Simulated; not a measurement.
EuN, one cell by several methods

```xyz
2
Lattice="0.0000 2.6943 2.6943 2.6943 0.0000 2.6943 2.6943 2.6943 0.0000" Properties=species:S:1:pos:R:3 pbc="T T T"
Eu    0.0000    0.0000    0.0000
N     1.3471    1.3471    1.3471
```

Atom numbers follow the list: Eu1, N2.

Conventional cell: a = 5.389 Å, b = 5.389 Å, c = 5.389 Å, α = 90.00°, β = 90.00°, γ = 90.00°. Eu (atom 1) is surrounded by 4 N at 2.33 Å. Around N (atom 2) lie 4 Eu at 2.33 Å.

The structure comes from a relaxation in the same program, started in the zincblende type, and has space group F-43m. Whether it is a known phase or the ground state wasn't checked.

Where the f shell is localised, expect the real compound to differ from this run without U.

The magnetic state is the one reached from the start moments; no search over orders was made, so it needn't be the ground state.

No spin–orbit coupling, which matters for the heavy atoms here.

All numbers are computed: DFT, PBE, PAW with the program's default frozen-core files, scalar-relativistic; DFT, PBE, all-electron PAW with datasets made for the crystal, scalar-relativistic; DFT, PBE, all-electron LAPW, scalar-relativistic.

For PAW: a Γ-centred 12×12×12 k mesh, Fermi–Dirac smearing of 0.08 eV, cutoff 420 eV, spin-polarised from start moments Eu1 7 μB. The crystal-made all-electron datasets (AE datasets) take a cutoff of 320 eV at this cell. LAPW targets a basis error of 0.25 meV/atom. The runs share mesh, smearing and spin set-up. Plane-wave (PAW) pressures include the program's estimate of the Pulay term.

Stress and pressure are positive in compression.

```
     method  moment of the cell (μB)   site moments (μB)  symmetry operations kept  pressure (GPa)
        PAW                     6.00  Eu1 6.08, N2 -0.38                        24            0.00
AE datasets                     6.00  Eu1 6.09, N2 -0.38                        24            0.14
       LAPW                     6.00  Eu1 6.25, N2 -0.36                        24            0.14
```

Task: Can the differences be read as the error of the PAW files?

Result: Yes, as far as these numbers show: moments and symmetry agree, so the runs reached one state, and PAW's pressure is off by -0.14 GPa.

Cost: 3 timed runs behind this (inputs of 2 atoms) took 32 s to 1.8 min of wall time each, on one thread (processor not recorded). Launch command: `dft run input.yaml --threads 1 --pin off --max-ram 3072MiB --backend cpu --events-out ev --progress --plain --runs-dir out`. The program was a development build.
